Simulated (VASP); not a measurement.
# AlAs in VASP: one cell, several levels of theory

AlAs (zincblende), under +2.3 % equal strain in all directions is computed at one geometry. Runs: PBE, r2SCAN. The results are then set beside those of the unnamed code for the same cell.

The runs shown are made with VASP 6.6.1. PAW datasets, plane waves. Calculated at 0 K for a non-magnetic cell.

### 1 Starting point

The cell comes from an earlier relaxation with r2SCAN in another program.

The symmetry is F-43m (No. 216, cubic); conventional cell a = 5.808 Å, 24.50 Å³ an atom. Around Al lie 4 As at 2.52 Å; around As lie 4 Al at 2.52 Å.

The structure in full:

Space group F-43m (No. 216). a = 5.808 Å, b = 5.808 Å, c = 5.808 Å, α = 90.00°, β = 90.00°, γ = 90.00°
| atom | site | symmetry | x | y | z |
| --- | --- | --- | --- | --- | --- |
| Al | 4a | -43m | 0.0000 | 0.0000 | 0.0000 |
| As | 4d | -43m | 0.2500 | 0.2500 | 0.7500 |

### 2 Single point with PBE

Input file INCAR:

```
ENCUT = 520.000000
SIGMA = 0.020000
EDIFF = 1.00e-07
GGA = PE
PREC = Accurate
IBRION = -1
ISIF = 2
ISMEAR = -1
NBANDS = 11
NELM = 120
NSW = 0
LASPH = .TRUE.
LCHARG = .FALSE.
LWAVE = .FALSE.
LREAL = .FALSE.
```

Input file KPOINTS:

```
KPOINTS created by Atomic Simulation Environment
0
Gamma
8 8 8
0 0 0
```

Input file KPOINTS_OPT:

```
special points
6
Reciprocal
0.0000000000 0.0000000000 0.0000000000 1
-0.5000000000 -0.5000000000 0.0000000000 1
-0.3750000000 -0.3750000000 0.2500000000 1
-0.3750000000 0.0000000000 0.3750000000 1
0.0000000000 0.0000000000 0.5000000000 1
-0.5000000000 -0.2500000000 0.2500000000 1
```

Input file POSCAR:

```
Al As
 1.0000000000000000
     0.0000000000000000    2.9042199038000001    2.9042199038000001
     2.9042199038000001    0.0000000000000000    2.9042199038000001
     2.9042199038000001    2.9042199038000001    0.0000000000000000
 Al  As
   1   1
Cartesian
  0.0000000000000000  0.0000000000000000  0.0000000000000000
  1.4521099519000000  1.4521099519000000  1.4521099519000000
```

Potentials: the recommended PBE PAW datasets, 8 valence electrons in the neutral cell.

Started as:

```console
mpirun -np 1 vasp_std
```

Standard output, without the iteration lines:

```text
POSCAR found type information on POSCAR AlAs
 POSCAR found :  2 types and       2 ions
 LDA part: xc-table for (Slater+PW92), standard interpolation
 POSCAR, INCAR and KPOINTS ok, starting setup
 FFT: planning ... GRIDC
 FFT: planning ... GRID_SOFT
 FFT: planning ... GRID
 WAVECAR not read
 entering main loop
 Start KPOINTS_OPT (optional k-point list driver)
k-point batch [1-6\6]
```

OSZICAR:

```text
N       E                     dE             d eps       ncg     rms          rms(c)
DAV:   1     0.145955945846E+02    0.14596E+02   -0.30436E+03   646   0.546E+02
DAV:   2    -0.847588898874E+01   -0.23071E+02   -0.22023E+02   816   0.864E+01
DAV:   3    -0.957084963792E+01   -0.10950E+01   -0.10930E+01   794   0.189E+01
DAV:   4    -0.957989028321E+01   -0.90406E-02   -0.90401E-02   761   0.208E+00
DAV:   5    -0.958005909526E+01   -0.16881E-03   -0.16881E-03   776   0.274E-01    0.301E+00
DAV:   6    -0.939905448102E+01    0.18100E+00   -0.35833E-01   692   0.209E+00    0.173E+00
DAV:   7    -0.937232035167E+01    0.26734E-01   -0.15359E-01   725   0.151E+00    0.663E-01
DAV:   8    -0.937300277611E+01   -0.68242E-03   -0.11159E-02   707   0.481E-01    0.117E-01
DAV:   9    -0.937309373840E+01   -0.90962E-04   -0.44644E-04   755   0.115E-01    0.673E-02
DAV:  10    -0.937325729116E+01   -0.16355E-03   -0.23454E-04   706   0.795E-02    0.927E-03
DAV:  11    -0.937326088581E+01   -0.35947E-05   -0.25161E-05   763   0.204E-02    0.525E-03
DAV:  12    -0.937326136012E+01   -0.47430E-06   -0.22370E-06   725   0.764E-03    0.210E-03
DAV:  13    -0.937326157891E+01   -0.21879E-06   -0.17286E-07   776   0.221E-03    0.117E-03
DAV:  14    -0.937326154853E+01    0.30381E-07   -0.22366E-08   407   0.730E-04
   1 F= -.93732615E+01 E0= -.93732615E+01  d E =-.234893E-11
       N       E                     dE             ncg
DAV:   1     0.548140707441E+03   -0.13125E+04      132
DAV:   2     0.430710373993E+03   -0.11743E+03      177
DAV:   3     0.425124772606E+03   -0.55856E+01      170
DAV:   4     0.425084033350E+03   -0.40739E-01      175
DAV:   5     0.425083435007E+03   -0.59834E-03      164
DAV:   6     0.425083414913E+03   -0.20094E-04      178
DAV:   7     0.425083414163E+03   -0.75046E-06      164
DAV:   8     0.425083414135E+03   -0.27409E-07      143
```

The lines after F= are the extra pass for the points of KPOINTS_OPT, at fixed density; their E is not a total energy.

OUTCAR, selected sections:

```text
k-points           NKPTS =     29   k-points in BZ     NKDIM =     29   number of bands    NBANDS=     11

   NELECT =       8.0000    total number of electrons

   dimension x,y,z NGX =    32 NGY =   32 NGZ =   32
   dimension x,y,z NGXF=    64 NGYF=   64 NGZF=   64

  energy-cutoff  :      520.00
  volume of cell :       48.99
      direct lattice vectors                 reciprocal lattice vectors
     0.000000000  2.904219904  2.904219904    -0.172163272  0.172163272  0.172163272
     2.904219904  0.000000000  2.904219904     0.172163272 -0.172163272  0.172163272
     2.904219904  2.904219904  0.000000000     0.172163272  0.172163272 -0.172163272

 k-points in reciprocal lattice and weights: KPOINTS created by Atomic Simulation Env
   0.00000000  0.00000000  0.00000000       0.002
   0.12500000  0.00000000  0.00000000       0.016
   0.25000000  0.00000000  0.00000000       0.016
   0.37500000  0.00000000  0.00000000       0.016
   0.50000000  0.00000000  0.00000000       0.008
   0.12500000  0.12500000  0.00000000       0.012
   0.25000000  0.12500000  0.00000000       0.047
   0.37500000  0.12500000  0.00000000       0.047
[... 21 more k-points ...]

 E-fermi :   3.6872

 k-point     1 :       0.0000    0.0000    0.0000
  band No.  band energies     occupation
      1      -8.1950      2.00000
      2       3.2564      2.00000
      3       3.2564      2.00000
      4       3.2564      2.00000
      5       4.7179      0.00000
      6       7.4126      0.00000
      7       7.4126      0.00000
      8       7.4126      0.00000
      9      11.7242      0.00000
     10      12.1169      0.00000
     11      12.1169      0.00000

 k-point     2 :       0.1250    0.0000    0.0000
  band No.  band energies     occupation
      1      -8.0571      2.00000
      2       1.8279      2.00000
      3       3.1074      2.00000
      4       3.1074      2.00000
      5       5.5826      0.00000
      6       7.6749      0.00000
      7       7.6749      0.00000
      8       7.7178      0.00000
      9      11.5582      0.00000
     10      11.5582      0.00000
     11      12.4390      0.00000

 k-point     3 :       0.2500    0.0000    0.0000
  band No.  band energies     occupation
      1      -7.6777      2.00000
      2      -0.0008      2.00000
      3       2.8108      2.00000
      4       2.8108      2.00000
      5       5.5468      0.00000
      6       8.0221      0.00000
      7       8.0221      0.00000
      8       9.2664      0.00000
      9      11.4405      0.00000
     10      11.4405      0.00000
     11      12.4219      0.00000

 k-point     4 :       0.3750    0.0000    0.0000
  band No.  band energies     occupation
      1      -7.1966      2.00000
      2      -1.4176      2.00000
      3       2.5721      2.00000
      4       2.5721      2.00000
      5       5.2391      0.00000
      6       7.9668      0.00000
      7       7.9668      0.00000
      8      10.6901      0.00000
      9      12.5285      0.00000
     10      12.6186      0.00000
     11      12.6186      0.00000

 k-point     5 :       0.5000    0.0000    0.0000
  band No.  band energies     occupation
      1      -6.9465      2.00000
      2      -1.9879      2.00000
      3       2.4850      2.00000
      4       2.4850      2.00000
      5       5.1170      0.00000
      6       7.8748      0.00000
      7       7.8748      0.00000
      8      10.8510      0.00000
      9      13.8334      0.00000
     10      14.4546      0.00000
     11      14.4546      0.00000

 k-point     6 :       0.1250    0.1250    0.0000
  band No.  band energies     occupation
      1      -8.0108      2.00000
      2       1.8272      2.00000
      3       2.8022      2.00000
      4       2.8022      2.00000
      5       6.1869      0.00000
      6       6.8103      0.00000
      7       8.1568      0.00000
      8       8.1568      0.00000
      9      10.5785      0.00000
     10      12.3780      0.00000
     11      12.7689      0.00000

 k-point     7 :       0.2500    0.1250    0.0000
  band No.  band energies     occupation
      1      -7.7097      2.00000
      2       0.4404      2.00000
      3       2.4456      2.00000
      4       2.4635      2.00000
      5       6.3751      0.00000
      6       7.0883      0.00000
      7       8.7403      0.00000
      8       8.7491      0.00000
      9      10.5556      0.00000
     10      12.4170      0.00000
     11      13.5683      0.00000

 k-point     8 :       0.3750    0.1250    0.0000
  band No.  band energies     occupation
      1      -7.2501      2.00000
      2      -0.9928      2.00000
      3       2.0137      2.00000
      4       2.2357      2.00000
      5       6.0817      0.00000
      6       7.6355      0.00000
      7       8.7548      0.00000
      8       9.2842      0.00000
      9      12.0495      0.00000
     10      13.3231      0.00000
     11      13.3475      0.00000

 k-point     9 :       0.5000    0.1250    0.0000
  band No.  band energies     occupation
      1      -6.8916      2.00000
      2      -1.8289      2.00000
      3       1.6609      2.00000
      4       2.2410      2.00000
      5       5.9306      0.00000
      6       7.6436      0.00000
      7       8.4670      0.00000
      8      10.7608      0.00000
      9      12.4773      0.00000
     10      14.3190      0.00000
     11      14.3557      0.00000

 k-point    10 :      -0.3750    0.1250    0.0000
  band No.  band energies     occupation
      1      -6.9782      2.00000
      2      -1.6402      2.00000
      3       1.5380      2.00000
      4       2.4525      2.00000
      5       6.0021      0.00000
      6       7.8006      0.00000
      7       8.2854      0.00000
      8      10.8305      0.00000
      9      12.1789      0.00000
     10      12.8311      0.00000
     11      14.2692      0.00000

 k-point    11 :      -0.2500    0.1250    0.0000
  band No.  band energies     occupation
      1      -7.4132      2.00000
      2      -0.5536      2.00000
      3       1.7146      2.00000
      4       2.7953      2.00000
      5       6.2489      0.00000
      6       8.0271      0.00000
      7       8.1539      0.00000
      8       9.3832      0.00000
      9      10.7864      0.00000
     10      12.7398      0.00000
     11      13.8086      0.00000

 k-point    12 :      -0.1250    0.1250    0.0000
  band No.  band energies     occupation
      1      -7.8373      2.00000
      2       0.8460      2.00000
      3       2.2918      2.00000
      4       3.0971      2.00000
      5       6.2554      0.00000
      6       7.5422      0.00000
      7       7.7867      0.00000
      8       8.7216      0.00000
      9      10.6936      0.00000
     10      11.7966      0.00000
     11      13.4289      0.00000

 k-point    13 :       0.2500    0.2500    0.0000
  band No.  band energies     occupation
      1      -7.4989      2.00000
      2       0.0907      2.00000
      3       2.0237      2.00000
      4       2.0237      2.00000
      5       5.8190      0.00000
      6       6.8306      0.00000
      7       9.7736      0.00000
      8       9.7736      0.00000
      9      10.2915      0.00000
     10      13.1599      0.00000
     11      14.9255      0.00000

 k-point    14 :       0.3750    0.2500    0.0000
  band No.  band energies     occupation
      1      -7.1120      2.00000
      2      -0.8368      2.00000
      3       1.4498      2.00000
      4       1.7706      2.00000
      5       5.7702      0.00000
      6       6.8909      0.00000
      7       9.5609      0.00000
      8      10.2312      0.00000
      9      12.3136      0.00000
     10      13.9875      0.00000
     11      15.1704      0.00000

 k-point    15 :       0.5000    0.2500    0.0000
  band No.  band energies     occupation
      1      -6.7409      2.00000
      2      -1.5588      2.00000
      3       0.7388      2.00000
      4       1.7662      2.00000
      5       5.8044      0.00000
      6       8.1947      0.00000
      7       9.3266      0.00000
      8       9.9582      0.00000
      9      13.0914      0.00000
     10      14.3343      0.00000
     11      15.4868      0.00000

 k-point    16 :      -0.3750    0.2500    0.0000
  band No.  band energies     occupation
      1      -6.6897      2.00000
      2      -1.6244      2.00000
      3       0.3598      2.00000
      4       2.0091      2.00000
      5       6.0519      0.00000
      6       8.8290      0.00000
      7       9.5498      0.00000
      8      10.4129      0.00000
      9      11.4560      0.00000
     10      12.1322      0.00000
     11      15.5083      0.00000

[... the tables of k-points 17 to 29 left out ...]

  Total       -0.7430377     -0.7430377     -0.7430377     -0.0000000     -0.0000000      0.0000000
  in kB      -24.2998122    -24.2998122    -24.2998122     -0.0000000     -0.0000000      0.0000000
  external PRESSURE =     -24.2998122 kB  Pullay stress =       0.0000000 kB

 POSITION                                       TOTAL-FORCE (eV/Angst)
 -----------------------------------------------------------------------------------
      0.00000      0.00000      0.00000        -0.000000     -0.000000     -0.000000
      1.45211      1.45211      1.45211         0.000000      0.000000      0.000000
 -----------------------------------------------------------------------------------
    total drift:                               -0.000000     -0.000000     -0.000000

  FREE ENERGIE OF THE ION-ELECTRON SYSTEM (eV)
  ---------------------------------------------------
  free  energy   TOTEN  =        -9.3732615485 eV

  energy  without entropy=       -9.3732615485  energy(sigma->0) =       -9.37326155
```

Hardware: 1 MPI rank of Intel Xeon 6975P-C, shared host.

The levels at the points of KPOINTS_OPT are read from vasprun.xml.

Band energies at the special points (eV, zero at the top of v, the last band that the electrons fill by count):

| point | v−1 | v | c | c+1 |
| --- | --- | --- | --- | --- |
| Γ | 0.00 | 0.00 | 1.46 | 4.16 |
| X | -2.01 | -2.01 | 1.56 | 2.28 |
| U | -3.11 | -1.66 | 2.27 | 4.79 |
| K | -3.11 | -1.66 | 2.27 | 4.79 |
| L | -0.77 | -0.77 | 1.86 | 4.62 |
| W | -2.89 | -2.58 | 4.30 | 5.24 |

The PBE gap is 1.46 eV, direct at Γ. The pressure is -2.43 GPa; the forces vanish within 0.01 eV/Å.

(Continued in part 2 of 2.)

Wall time of the runs with 2 atoms in the input: PBE single point, 7.1 s; r2SCAN single point, 24 s. They ran on one MPI rank of Intel Xeon 6975P-C. The times give a sense of scale, and aren't a controlled comparison. The machines were shared, so the times are rough.
